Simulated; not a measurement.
**KAlGeH, a known structure type with other elements, at an estimated volume**

```
K Al Ge H
1.0
     2.17349    3.76460    0.00000
    -2.17349    3.76460    0.00000
     0.00000    0.00000    5.21864
K Al Ge H
1 1 1 1
Direct
  0.00000 0.00000 0.00000
  0.66667 0.66667 0.53950
  0.33333 0.33333 0.45510
  0.66667 0.66667 0.87030
```

The numbers come from plane-wave PAW DFT: r2SCAN, no spin polarisation, 500 eV, 9×9×7 Γ-centred k points, fermi-dirac occupations (width 0.1 eV). Nothing was relaxed.

Electronic structure: It is a metal, with about 3.5 states/eV a cell as the mean within 0.25 eV of the Fermi level, mostly Ge p (77 %).
Formation energy: -0.07 eV an atom against the elements' usual phases (free molecules for gases, crystals otherwise, with no correction for O₂ or N₂), so it is bound against them; other compounds may still compete. Relaxing would lower it.
Forces: The largest is on H4: 0.51 eV/Å, components (0.00, 0.00, -0.51). It makes 0° with the line to a nearest neighbour, Al2 at 1.73 Å, pointing towards it.
Charges: Bader charges in e: K +0.76, Al +1.79, Ge -1.79, H -0.76. In the mean Al gives up most and Ge takes most.
Stress: The pressure is -0.2 GPa (compression positive), so with the atoms held at these fractions the cell is close to zero pressure.

Origin: a known structure type with other elements, at an estimated volume, so it need not be a known compound.

The run behind this (4 atoms in its input) took 81 s on one thread (processor not recorded). The program was a development build.
